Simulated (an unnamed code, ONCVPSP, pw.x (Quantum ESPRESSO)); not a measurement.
What a changed setting does to a pw.x run (bcc Si)

Potential: optimised norm-conserving Vanderbilt (ONCV), ONCVPSP 4.0.1.1 (patched build), PBE; core [Ne], reference 3s2 3p2; waves: 3s: rc 1.80 bohr, ncon 4, nbas 7, qcut 4 1/bohr, 2 projectors, debl 2.3 Ha; 3p: rc 1.90 bohr, ncon 3, nbas 8, qcut 4.2 1/bohr, 2 projectors, debl 2.3 Ha; d scattering state at 0.18 Ha: rc 1.75 bohr, ncon 3, nbas 8, qcut 6 1/bohr, 2 projectors, debl 0.5 Ha; local part: polynomial inside 1.70 bohr (lpopt 5, dvloc0 0 Ha); core correction: none.

The reference run (k-mesh 15³, cutoffs 60/240 Ry, Fermi–Dirac 0.01 Ry, mixing_beta 0.4, conv_thr 1e-9, no spin) gives 0.83 GPa at 14.593 Å³/atom, where all-electron LAPW gives 0.35 GPa. This run, with its own iteration cap, changes nbnd to 14.

```
&control
  calculation='scf', prefix='x', pseudo_dir='./', outdir='./tmp', tstress=.true., disk_io='none'
/
&system
  ibrav=0, nat=1, ntyp=1, ecutwfc=60, ecutrho=240, nbnd=14,
  occupations='smearing', smearing='fd', degauss=0.01
/
&electrons
  conv_thr=1e-09, mixing_beta=0.4, electron_maxstep=50
/
ATOMIC_SPECIES
Si 1.0 Si.UPF
CELL_PARAMETERS angstrom
  -1.53943562 1.53943562 1.53943562
  1.53943562 -1.53943562 1.53943562
  1.53943562 1.53943562 -1.53943562
ATOMIC_POSITIONS crystal
Si 0.0000 0.0000 0.0000
K_POINTS automatic
15 15 15 0 0 0
```

```bash
pw.x < Si.scf.in > Si.scf.out
```

Problem. How does the run end?

Solution. It converges in 5 iterations; the free energy moves by +0.0 meV/atom and the pressure by +0.00 GPa. The result is that of the reference run.

```
Message from routine setup:
     using ibrav=0 with symmetry is DISCOURAGED, use correct ibrav instead
     lattice parameter (alat)  =       5.0387  a.u.
     unit-cell volume          =      98.4784 (a.u.)^3
     number of electrons       =         4.00
     number of Kohn-Sham states=           14
     kinetic-energy cutoff     =      60.0000  Ry
     charge density cutoff     =     240.0000  Ry
     scf convergence threshold =      1.0E-09
     Exchange-correlation= PBE
     number of k points=   120  Fermi-Dirac smearing, width (Ry)=  0.0100
     iteration #  1     ecut=    60.00 Ry     beta= 0.40
     total energy              =      -7.84272664 Ry
     estimated scf accuracy    <       0.00333486 Ry
     iteration #  2     ecut=    60.00 Ry     beta= 0.40
     total energy              =      -7.84252596 Ry
     estimated scf accuracy    <       0.00106342 Ry
     iteration #  3     ecut=    60.00 Ry     beta= 0.40
     total energy              =      -7.84256110 Ry
     estimated scf accuracy    <       0.00000372 Ry
     iteration #  4     ecut=    60.00 Ry     beta= 0.40
     total energy              =      -7.84256125 Ry
     estimated scf accuracy    <          5.5E-09 Ry
     iteration #  5     ecut=    60.00 Ry     beta= 0.40
     the Fermi energy is    10.4870 ev
!    total energy              =      -7.84256126 Ry
     estimated scf accuracy    <          1.1E-10 Ry
     smearing contrib. (-TS)   =      -0.00186141 Ry
     The total energy is F=E-TS. E is the sum of the following terms:
     one-electron contribution =       4.57641271 Ry
     hartree contribution      =       0.02955736 Ry
     xc contribution           =      -2.43884947 Ry
     ewald contribution        =     -10.00782044 Ry
     convergence has been achieved in   5 iterations
          total   stress  (Ry/bohr**3)                   (kbar)     P=        8.37
     Message from routine punch:
     Nothing written, as per user request (disk_io='none')
```

The run took about 9.1 s on one core of a shared host (Neoverse-V2, 96 threads, 742 GiB, load 66).

Quantum ESPRESSO was version 7.5.
